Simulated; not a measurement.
input.yaml

```yaml
crystal:
  lattice:
    - [0.0, 1.77944363, 1.77944363]
    - [1.77944363, 0.0, 1.77944363]
    - [1.77944363, 1.77944363, 0.0]
  atoms:
    - { symbol: Fe, position: [0.0, 0.0, 0.0] }
hamiltonian:
  xc: revpbe
  pseudopotentials:
    kind: paw
    paw:
      Fe: "pseudopotentials/Fe.paw"
basis:
  ecutwfc: 420
  fft_grid_basis: typed
kpoints:
  mp_grid: { grid: [17, 17, 17], shift: [0, 0, 0] }
magnetization:
  spin_polarized: false
scf:
  occupations: { method: fermi_dirac, width: 0.1 }
  lower_state_search: "off"
output:
  stress: true
```

Terminal output

```
Engine: dft, x86_64-unknown-linux-gnu
Pseudopotentials: kind: paw
Pseudopotential: Fe, paw, valence charge 16, recommended cutoff 420 eV (normal) 
Functional definition: revPBE
  parameter kappa = 1.245
  parameter beta = 0.06672455060314922
  exchange = pbe_x(kappa = kappa, mu = beta*pi^2/3)
  correlation = pbe_c(beta = beta)
Crystal: 1 atoms, lattice volume = 11.269 Å³
Basis set: ecut = 420 eV, 229 PW (Γ)
Bands: 12, of which v1, the nominal top of the filled ones, is band 8 counted from 1 (7 counted from 0)
Symmetry: 48 space group operations
Space group: Fm-3m (ITA 225), of the structure as read, at distance tolerance 2.2e-5 Å
k-points: 165 of 4913
Non-local potential: Fe, projectors of the file, l = 0: 3, l = 1: 2, l = 2: 3, l = 3: 1
PAW form: soft (Blöchl's): semilocal exchange-correlation on the pseudo side does not see the compensation charge
PAW frozen core: Fe, regenerated for the run's functional, and the local potential with it (the file was generated under x = pbe(κ = 0.804, μ = 0.2195149727645171), c = pbe(β = 0.06672455060314922))
PAW one-centre angular grid: Fe, 590 points (default); XC on 64 Gauss nodes
Initial density: superposition of atomic densities (neutral atoms: chi_scale 0, normalization atom), corrected by the library's trained network
Initial wavefunctions: pseudopotential atomic-orbital guess
Functional: x = revpbe(κ = 1.245, μ = 0.2195149727645171), c = pbe(β = 0.06672455060314922)
SCF iter   1: F=—  HF=-4483.662391 eV  |F-HF|=—  |Δ(HF+E_count)|=         —  Δρ=4.50e-3  dr2=9.12e-4  ethr=1.77e-3  ⟨swp⟩=4.7  Hψ=10022  notcnv=0
SCF iter   2: F=—  HF=-4483.662332 eV  |F-HF|=—  |Δ(HF+E_count)|=   5.87e-5  Δρ=1.45e-3  dr2=4.47e-5  ethr=5.70e-6  ⟨swp⟩=1.8  Hψ=3975  notcnv=0
SCF iter   3: F=—  HF=-4483.662337 eV  |F-HF|=—  |Δ(HF+E_count)|=   4.26e-6  Δρ=4.36e-4  dr2=3.88e-6  ethr=2.80e-7  ⟨swp⟩=1.5  Hψ=2378  notcnv=0
iter 4 did not close the SCF: its close was put off for the readings that it lacked (scf_convergence_deferred on its scf_iter line)
SCF iter   4: F=-4483.662338 eV  HF=-4483.662338 eV  |F-HF|=5.24e-9  |Δ(HF+E_count)|=   1.81e-6  Δρ=1.56e-5  dr2=7.98e-9  ethr=2.43e-8  ⟨swp⟩=2.6  Hψ=3154  notcnv=0
iter 5 did not close the SCF: its close was put off for the readings that it lacked (scf_convergence_deferred on its scf_iter line)
SCF iter   5: F=-4483.662338 eV  HF=-4483.662338 eV  |F-HF|=1.46e-11  |Δ(HF+E_count)|=   7.01e-9  Δρ=9.82e-7  dr2=2.30e-11  ethr=4.99e-11  ⟨swp⟩=2.0  Hψ=2883  notcnv=0
SCF iter   6: F=-4483.662338 eV  HF=-4483.662338 eV  |F-HF|=1.82e-12  |Δ(HF+E_count)|=  2.82e-11  Δρ=7.06e-8  dr2=2.10e-13  ethr=1.00e-12  ⟨swp⟩=1.2  Hψ=5558  notcnv=0
SCF 1 converged in 6 iterations: F = -4483.662338 eV  dr2 = 2.10e-13
SCF converged after 6 iterations
Free energy (F): -4483.662338 eV
Harris-Foulkes:  -4483.662338 eV  (|F-HF|=1.82e-12)
Internal energy: -4483.595236 eV  (E = F + TS)
E sigma→0 (E₀):  -4483.628787 eV
Entropy (-TS):   -0.067103 eV (-67.103 meV/atom)
Fermi energy:    18.719305 eV
--- Per-component energies (eV) ---
  E_band       = -210.718130
  E_kinetic    = 351.439094
  E_local      = -2049.159985  (includes V_loc(G=0)·N_el)
  E_nonlocal   = 214.104893
  E_hartree    = 860.150638
  E_xc         = -118.316897
  E_vxc        = -152.250047  (∫ρ·V_xc dr)
  E_paw        = -1367.270360  (= ΣΔE_a)
  E_vpaw       = -295.154052  (= ΣTr[D̂ρ^β])
  E_aug_tail   = 0.000666  (compensation charges beyond the density's cutoff)
  E_ewald      = -2374.508969
  E_core_change = -0.034316  (= ΣΔE_core)
  E_smearing   = -0.067103  (= −TS)
  E_closure    = 0.000000  (closes the sum)
  Σ components = -4483.662338   (vs F -4483.662338, Δ=0.00e0)
--- Stress (GPa, compression-positive) ---
      -17.244705      -0.000000       0.000000
       -0.000000     -17.244705       0.000000
        0.000000       0.000000     -17.244705
  P = ⅓ Tr σ = -17.2447 GPa (-172.447 kbar)
```

Time and hardware: the revPBE equation of state behind this took 1 s on 2 threads (processor not recorded). The program was a development build.
